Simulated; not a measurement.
## Structures of In3As: which is lowest?

Plane-wave DFT with scalar-relativistic PAW potentials, cutoff 500 eV, Γ-centred meshes chosen by cell and gap, Gaussian smearing with energies taken to zero width. Every cell was relaxed (cell and atoms) in a run of its own, within the symmetry of its start. Functional: r2SCAN.

Relaxed structures (starts from databases or built by putting these elements on another compound's sites):
A. P6_3/mmc, 8 atoms in the computed cell, a = 8.190 Å, c = 3.766 Å; sites (symmetry × multiplicity) In mm2 × 6, As -6m2 × 2; start: built
B. Pm-3n, 8 atoms in the computed cell, a = 5.888 Å; sites (symmetry × multiplicity) In -4m.2 × 6, As m-3. × 2; start: built
C. Fm-3m, 4 atoms in the computed cell, a = 7.377 Å; sites (symmetry × multiplicity) In -43m × 8 + m-3m × 4, As m-3m × 4; start: built

Question: Rank them by energy. Could pressure change the order?

Answer:
| structure | group | E − E(lowest) (meV/atom) | V (Å³/atom) | gap on mesh (eV) |
| --- | --- | --- | --- | --- |
| A | P6_3/mmc | 0.0 | 27.35 | 0.00 |
| C | Fm-3m | 150 | 25.09 | 0.00 |
| B | Pm-3n | 170 | 25.51 | 0.00 |

A is lowest, 150 meV/atom under C. C is denser by 2.26 Å³/atom, so pressure favours it: ΔE/ΔV, with ΔE in eV and 1 eV/Å³ = 160.2 GPa, gives about 11 GPa for equal enthalpy if both cells were rigid, a rough figure since the two compress differently. Other structures may lie lower than all of these, and vibrations aren't counted.

Cost: 3 timed runs behind this (r2SCAN cell relaxation; inputs of 4 to 8 atoms) took 1.8 to 26 min of wall time each, on one thread of Arm Neoverse V2. Launch command: `dft run input.yaml --threads 1 --pin off --max-ram 3072MiB --backend cpu --events-out ev --progress --plain --runs-dir out`. The hosts were shared with other jobs. The program was a development build.
